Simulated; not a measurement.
An input:

```yaml
crystal:
  lattice:
    - [4.0614723386, 0.0, 0.0]
    - [-2.0307361693, 3.517338222, 0.0]
    - [0.0, 0.0, 2.4434328329]
  atoms:
    - { symbol: Ni, position: [0.0, 1.0, 1.0] }
    - { symbol: Ni, position: [0.3333333333, 0.6666666667, 0.5] }
    - { symbol: Ni, position: [0.6666666667, 0.3333333333, 0.5] }
hamiltonian:
  xc: blyp
  pseudopotentials:
    kind: paw
    paw:
      Ni: "pseudopotentials/Ni.paw"
basis:
  ecutwfc: 420
  fft_grid_basis: typed
kpoints:
  mp_grid: { grid: [12, 12, 17], shift: [0, 0, 0] }
magnetization:
  spin_polarized: false
scf:
  occupations: { method: fermi_dirac, width: 0.1 }
output:
  write_density: true
  write_potential: true
  elf: true
  volumetric_format: npy
```

Terminal output

```
Engine: dft, x86_64-unknown-linux-gnu
Pseudopotentials: kind: paw
Pseudopotential: Ni, paw, valence charge 18, recommended cutoff 420 eV (normal) 
Functional definition: BLYP
  parameter beta = 0.0042
  parameter a = 0.04918
  parameter b = 0.132
  parameter c = 0.2533
  parameter d = 0.349
  exchange = b88_x(beta = beta)
  correlation = lyp_c(a = a, b = b, c = c, d = d)
Crystal: 3 atoms, lattice volume = 34.906 Å³
Basis set: ecut = 420 eV, 669 PW (Γ), exchange–correlation on 60×60×36 points (8 copies of the dense FFT grid, shifted against one another)
Bands: 33, of which v1, the nominal top of the filled ones, is band 27 counted from 1 (26 counted from 0)
Symmetry: 24 space group operations
Space group: P6/mmm (ITA 191), of the structure as read, at distance tolerance 3.3e-5 Å
k-points: 171 of 2448
Non-local potential: Ni, projectors of the file, l = 0: 3, l = 1: 2, l = 2: 3, l = 3: 1
PAW form: soft (Blöchl's): semilocal exchange-correlation on the pseudo side does not see the compensation charge
PAW frozen core: Ni, regenerated for the run's functional, and the local potential with it (the file was generated under x = pbe(κ = 0.804, μ = 0.2195149727645171), c = pbe(β = 0.06672455060314922))
PAW one-centre angular grid: Ni, 590 points (default); XC on 64 Gauss nodes
Initial density: superposition of atomic densities (neutral atoms: chi_scale 0, normalization atom), corrected by the library's trained network
Initial wavefunctions: pseudopotential atomic-orbital guess
Functional: x = b88, c = lyp
SCF iter   1: F=—  HF=-17544.570820 eV  |F-HF|=—  |Δ(HF+E_count)|=         —  Δρ=3.06e-2  dr2=2.21e-1  ethr=1.77e-3  ⟨swp⟩=4.9  Hψ=18337  notcnv=0  defer=44
SCF iter   2: F=—  HF=-17544.549792 eV  |F-HF|=—  |Δ(HF+E_count)|=   2.10e-2  Δρ=1.69e-2  dr2=7.85e-2  ethr=4.10e-4  ⟨swp⟩=2.0  Hψ=7743  notcnv=0  defer=56
SCF iter   3: F=—  HF=-17544.540798 eV  |F-HF|=—  |Δ(HF+E_count)|=   8.99e-3  Δρ=5.43e-3  dr2=3.09e-3  ethr=1.45e-4  ⟨swp⟩=1.1  Hψ=5624  notcnv=0  defer=56
SCF iter   4: F=—  HF=-17544.539978 eV  |F-HF|=—  |Δ(HF+E_count)|=   8.20e-4  Δρ=1.27e-3  dr2=2.29e-4  ethr=5.71e-6  ⟨swp⟩=2.3  Hψ=8702  notcnv=0  defer=56
SCF iter   5: F=—  HF=-17544.539990 eV  |F-HF|=—  |Δ(HF+E_count)|=   1.22e-5  Δρ=2.10e-4  dr2=3.65e-6  ethr=4.24e-7  ⟨swp⟩=2.1  Hψ=7362  notcnv=0  defer=56
SCF iter   6: F=—  HF=-17544.540014 eV  |F-HF|=—  |Δ(HF+E_count)|=   2.39e-5  Δρ=5.33e-5  dr2=5.50e-7  ethr=6.75e-9  ⟨swp⟩=2.0  Hψ=10114  notcnv=0  defer=56
SCF iter   7: F=-17544.540014 eV  HF=-17544.540014 eV  |F-HF|=1.57e-8  |Δ(HF+E_count)|=   3.05e-8  Δρ=1.34e-5  dr2=2.14e-8  ethr=1.85e-10  ⟨swp⟩=5.1  Hψ=19255  notcnv=0
SCF 1 converged in 7 iterations: F = -17544.540014 eV  dr2 = 2.14e-8
SCF converged after 7 iterations
Free energy (F): -17544.540014 eV
Harris-Foulkes:  -17544.540014 eV  (|F-HF|=1.57e-8)
Internal energy: -17544.274703 eV  (E = F + TS)
E sigma→0 (E₀):  -17544.407359 eV
Entropy (-TS):   -0.265311 eV (-88.437 meV/atom)
Fermi energy:    16.959711 eV
--- Per-component energies (eV) ---
  E_band       = -895.151449
  E_kinetic    = 848.417746
  E_local      = -10678.882929  (includes V_loc(G=0)·N_el)
  E_nonlocal   = 1898.870890
  E_hartree    = 4468.826924
  E_xc         = -248.167724
  E_vxc        = -319.278349  (∫ρ·V_xc dr)
  E_paw        = -4927.145488  (= ΣΔE_a)
  E_vpaw       = -1581.920644  (= ΣTr[D̂ρ^β])
  E_aug_tail   = 0.001296  (compensation charges beyond the density's cutoff)
  E_ewald      = -8906.206930
  E_core_change = 0.011512  (= ΣΔE_core)
  E_smearing   = -0.265311  (= −TS)
  E_closure    = -0.000000  (closes the sum)
  Σ components = -17544.540014   (vs F -17544.540014, Δ=0.00e0)
--- Band table (eV; the first three rows and the last of 171) ---
  k-point 0: bands = ["-85.7788", "-85.7408", "-85.6277", "-46.3545", "-46.3545", "-46.2197", "-46.2197", "-46.1616", "-46.1242", "-46.1168", "-46.0725", "-46.0725", "8.6135", "13.4378", "14.4953", "14.4953", "14.5188", "14.5188", "14.5730", "14.9970", "15.5290", "15.5290", "15.9735", "15.9735", "16.0460", "16.0460", "17.0042", "17.0042", "23.1133", "23.1133", "23.1446", "23.1446", "24.8314"]
  k-point 1: bands = ["-85.7782", "-85.7403", "-85.6272", "-46.3540", "-46.3540", "-46.2189", "-46.2189", "-46.1662", "-46.1288", "-46.1219", "-46.0725", "-46.0725", "8.7067", "13.4901", "14.4646", "14.4646", "14.4915", "14.4915", "14.6542", "15.0494", "15.4852", "15.4852", "16.0299", "16.0299", "16.0360", "16.0360", "16.9834", "16.9834", "23.2181", "23.2181", "23.2318", "23.2318", "24.8675"]
  k-point 2: bands = ["-85.7768", "-85.7389", "-85.6259", "-46.3525", "-46.3525", "-46.2165", "-46.2165", "-46.1795", "-46.1422", "-46.1365", "-46.0724", "-46.0724", "8.9835", "13.6373", "14.3722", "14.3722", "14.4143", "14.4143", "14.8912", "15.2054", "15.4089", "15.4089", "16.0028", "16.0028", "16.1489", "16.1489", "16.9313", "16.9313", "23.4881", "23.4881", "23.5250", "23.5250", "24.9775"]
  k-point 170: bands = ["-85.7451", "-85.7451", "-85.6139", "-46.3704", "-46.2816", "-46.2816", "-46.2674", "-46.2674", "-46.2513", "-46.1786", "-46.0691", "-46.0691", "13.0550", "13.8874", "13.8874", "14.1678", "14.2969", "14.2969", "15.1347", "15.1347", "15.6746", "15.6746", "15.9665", "16.9115", "16.9616", "17.1783", "17.1783", "18.7199", "20.6027", "20.6027", "23.0825", "23.0825", "24.1061"]
```

The run behind this (3 atoms in its input) took 3.6 s (wall time) on 2 threads (processor not recorded). The program was a development build.
